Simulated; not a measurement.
A generator proposed this cell of Ge₅S.

Space group I4/mmm (No. 139). a = 5.968 Å, b = 5.968 Å, c = 6.588 Å, α = 90.00°, β = 90.00°, γ = 90.00°
| atom | site | symmetry | x | y | z |
| --- | --- | --- | --- | --- | --- |
| Ge | 8f | ..2/m | 0.2500 | 0.2500 | 0.2500 |
| Ge | 2b | 4/mmm | 0.0000 | 0.0000 | 0.5000 |
| S | 2a | 4/mmm | 0.0000 | 0.0000 | 0.0000 |

Computed with DFT PBE, scalar-relativistic, plane waves, PAW. Plane waves to 420 eV, a k mesh through Γ of 4×4×4 on the computed 6-atom cell and Gaussian smearing (0.10 eV); no spin polarisation.

Formation energies are uncorrected and refer to the elements' standard structures at the same level.

Question: Estimate its pressure, forces and energy as it stands.

Answer: The pressure is 6.4 GPa (the mean over three directions, positive in compression), the largest force is 0.00 eV/Å (symmetry fixes the atoms), and the energy is +0.36 eV/atom against the elements. The shortest distance is 2.68 Å.

Question: How much does it gain on relaxing, and where does it end?

Answer: Relaxing gains under 0.1 eV/atom (the start's value is from the coarse mesh, so the gain is rough) in 14 ionic steps and ends at +0.29 eV/atom on the finer mesh. The symmetry stays I4/mmm (No. 139). The volume per atom grows by 10.3 %, from 19.6 to 21.6 Å³. The shortest distance goes from 2.68 Å (Ge–S and Ge–Ge) to 2.82 Å (Ge–S and Ge–Ge). The ratio c/a of the conventional cell changes by a factor of 1.23. Conventional cell: a = 5.762 Å, c = 7.793 Å. Ge on a site of symmetry 2/m has 2 S at 2.82 Å and 6 Ge at 2.82–2.88 Å; Ge on a site of symmetry 4/mmm is surrounded by 8 Ge at 2.82 Å; around S lie 8 Ge at 2.82 Å.

The last run used a 10×10×10 mesh for its 6-atom cell and Gaussian smearing of 0.10 eV. The reference form of S is held partly by dispersion forces, which this level lacks. The relaxation can't lower the symmetry of the start. Symmetry constrained the relaxation, so the result can be a saddle point. Another cell of Ge5S relaxed alike, in P-6m2, lies 44 meV/atom lower, so this cell isn't the stable form at this level.

Wall-clock times with 6 atoms in the input, where recorded: PBE single point, 5.8 s; PBE cell relaxation (3 runs), 52 s to 14 min each. They ran on one thread of Intel Xeon Platinum 8259CL (Skylake/Cascade Lake). Launch command: `dft run input.yaml --threads 1 --pin off --max-ram 2560MiB --backend cpu --events-out ev --progress --plain --runs-dir out`. This isn't a like-for-like benchmark. The hosts were shared, so the times are rough. The program was a development build.
